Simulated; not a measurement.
Trial structure of Mg₃CdS₄, not yet relaxed:

```cif
data_structure
_symmetry_space_group_name_H-M 'P 1'
_symmetry_Int_Tables_number 1
_cell_length_a 3.9127
_cell_length_b 3.9127
_cell_length_c 11.0668
_cell_angle_alpha 90.000
_cell_angle_beta 90.000
_cell_angle_gamma 90.000
_cell_volume 169.43
loop_
_atom_site_label
_atom_site_type_symbol
_atom_site_fract_x
_atom_site_fract_y
_atom_site_fract_z
_atom_site_occupancy
Mg1 Mg 0.00000 0.00000 0.75000 1
Mg2 Mg 0.00000 0.00000 0.25000 1
Mg3 Mg 0.50000 0.50000 0.50000 1
Cd1 Cd 0.50000 0.50000 0.00000 1
S1 S 0.50000 0.00000 0.12500 1
S2 S 0.00000 0.50000 0.37500 1
S3 S 0.50000 0.00000 0.62500 1
S4 S 0.00000 0.50000 0.87500 1
```

Level of theory: DFT PBE, scalar-relativistic, plane waves, PAW. Settings: cutoff 420 eV, Γ-centred mesh 4×4×2 on the computed 8-atom cell, Gaussian smearing of 0.10 eV; no spin polarisation.

Energies over the elements count from the elements' standard structures at the same level, with no fitted energy shifts.

Problem. What does a single point on this coarse mesh give?

Solution. The pressure is 8.7 GPa (the mean over three directions, positive in compression), the largest force is 1.13 eV/Å, and the energy is −1.15 eV/atom against the elements. The shortest distance is 2.40 Å.

Problem. How much does it gain on relaxing, and where does it end?

Solution. Relaxing gains about 0.08 eV/atom in 8 ionic steps and ends at −1.235 eV/atom on the finer mesh. The symmetry stays P-4m2 (No. 115). The volume per atom grows by 12.4 %, from 21.2 to 23.8 Å³. The shortest distance goes from 2.40 Å (Cd–S and Mg–S) to 2.47 Å (Mg–S). Conventional cell: a = 4.077 Å, c = 11.460 Å. Mg on a site of symmetry 2mm has 4 S at 2.47 Å; Cd is surrounded by 4 S at 2.56 Å; S on its first site is surrounded by 2 Mg at 2.47 Å and 2 Cd at 2.56 Å; 2 more sites not described.

The last run used a 6×6×2 mesh (in the run's order of axes) for its 8-atom cell and Gaussian smearing of 0.02 eV. The reference form of S is held partly by dispersion forces, which this level lacks. The relaxation can't lower the symmetry of the start. A later test with randomly moved atoms came back to the same energy, though modes that don't fit the test's cell weren't probed.

Wall time of the runs with 8 atoms in the input, where recorded: PBE single point, 3.1 s; PBE cell relaxation (2 runs), 14 to 26 s each. They ran on one thread of Intel Xeon 6975P-C (Granite Rapids). Launch command: `dft run input.yaml --threads 1 --pin off --max-ram 2560MiB --backend cpu --events-out ev --progress --plain --runs-dir out`. The times give a sense of scale, and aren't a controlled comparison. The hosts were shared with other jobs. The program was a development build.
